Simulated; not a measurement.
All numbers below come from DFT PBE, scalar-relativistic, plane waves, PAW. All cells share a 420 eV cutoff and Γ-centred k meshes spaced at most about 0.3 Å⁻¹ (about 0.25 or finer for metals, 2π included). No spin polarisation.

Energies over the elements count from the elements' standard structures at the same level, with no fitted energy shifts.

All energies are static (0 K, no zero-point motion). Larger cells and other orderings weren't all tried, so the list isn't exhaustive.

A search for ScB4 gave 5 distinct relaxed structures. Coordination counts B atoms around Sc (those within 1.25 times the shortest such distance or 1.15 times the sum of covalent radii, 1.27 where that leaves under three). Cells relaxed within their symmetry can be saddle points.

Task: Which structure of ScB4 came out lowest?

Result: The one with space group I4/mmm (No. 139), reached from: YbGa4 type (I4/mmm). It has a = 3.206 Å, c = 7.702 Å, 7.9 Å³/atom, no gap on the mesh. Sc has 16 B at 2.46–2.51 Å and 2 B at 2.89 Å; B on a site of symmetry 4mm is surrounded by 5 B at 1.87–1.92 Å and 4 Sc at 2.46 Å; around B on a site of symmetry -4m2 lie 4 B at 1.87 Å, 4 B at 2.27 Å and 4 Sc at 2.51 Å. Its energy over the elements is −0.21 eV/atom. A negative formation energy is needed for stability but isn't enough: competing phases decide. An observed structure of this formula, if there is one, may be missing.

Space group I4/mmm (No. 139). a = 3.206 Å, b = 3.206 Å, c = 7.702 Å, α = 90.00°, β = 90.00°, γ = 90.00°
```
atom  site  symmetry       x       y       z
  Sc    2a     4/mmm  0.0000  0.0000  0.0000
   B    4e       4mm  0.5000  0.5000  0.1246
   B    4d      -4m2  0.0000  0.5000  0.2500
```

Task: How much higher is the P4/mmm structure with 10.0 Å³/atom and coordination Sc 16 (reached from: 5-connected net of one element, guests in its cages)?

Result: 86 meV/atom. It has no gap on its mesh. It holds B–B nets (shortest 1.63 Å).

Task: How much higher is the P6/mmm structure with 13.5 Å³/atom and coordination Sc 6 (reached from: random cell)?

Result: 1.09 eV/atom. It has no gap on its mesh. It holds B–B nets (shortest 1.56 Å).

Some candidate types were left out of the draw beforehand, so a known form may be missing.
